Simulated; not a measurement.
These are results of an electronic-structure code, DFT PBE, scalar-relativistic, plane waves, PAW, not measurements. All cells share a 420 eV cutoff and Γ-centred k meshes spaced at most about 0.3 Å⁻¹ (about 0.25 or finer for metals, 2π included). Spin is collinear in cells that carry moments; the others ran without spin or lost their moments.

All energies are static (0 K, no zero-point motion).

Compare these two cells of MoH3, each relaxed at this level.

1. (no moments) Space group Cmmm (No. 65), orthorhombic, a = 3.122 Å, b = 4.587 Å, c = 3.857 Å. Around H on a site of symmetry mm2 lie 4 H at 1.83–1.96 Å and 2 Mo at 1.84 Å; H on a site of symmetry mmm has 4 H at 1.83 Å and 2 Mo at 1.93 Å; Mo is surrounded by 6 H at 1.84–1.93 Å, 4 H at 2.49 Å and 4 Mo at 2.77 Å.

2. (parallel moments up to 0.6 μB) Space group Pm-3m (No. 221), cubic, a = 2.917 Å. H is surrounded by 4 Mo at 2.06 Å and 8 H at 2.06 Å; around Mo lie 12 H at 2.06 Å.

Question: Which would you expect to be lower, and how large is the difference?

Answer: Cell 2 is lower, by 53 meV/atom. Cell 1 has space group Cmmm (No. 65), 6.9 Å³/atom and no gap on its mesh; cell 2 has the Cu3Au (L1_2) type, space group Pm-3m (No. 221), 6.2 Å³/atom and no gap. Counting H atoms around Mo (those within 1.25 times the shortest such distance or 1.15 times the sum of covalent radii), cell 1 has Mo 6 and cell 2 has Mo 12. Their magnetic states differ too, which can make part of the margin. The denser one is the lower, and pressure would at first widen the difference. Even the lower one lies +0.32 eV/atom against the reference forms of the elements (uncorrected), so neither is stable at this level. Both come from invented guesses. Shaken at random and relaxed again, cell 2 came back. The lowest form computed isn't among them: it has space group I-4m2 (No. 119), 7.2 Å³/atom and lies 190 meV/atom below the best shown.

With hydrogen, zero-point motion can shift such differences by 10 meV/atom or more. The magnetic state reached may not be the lowest. Cells without such a test can be saddle points. Some types were kept out of the candidates beforehand, so the set may lack a known form.
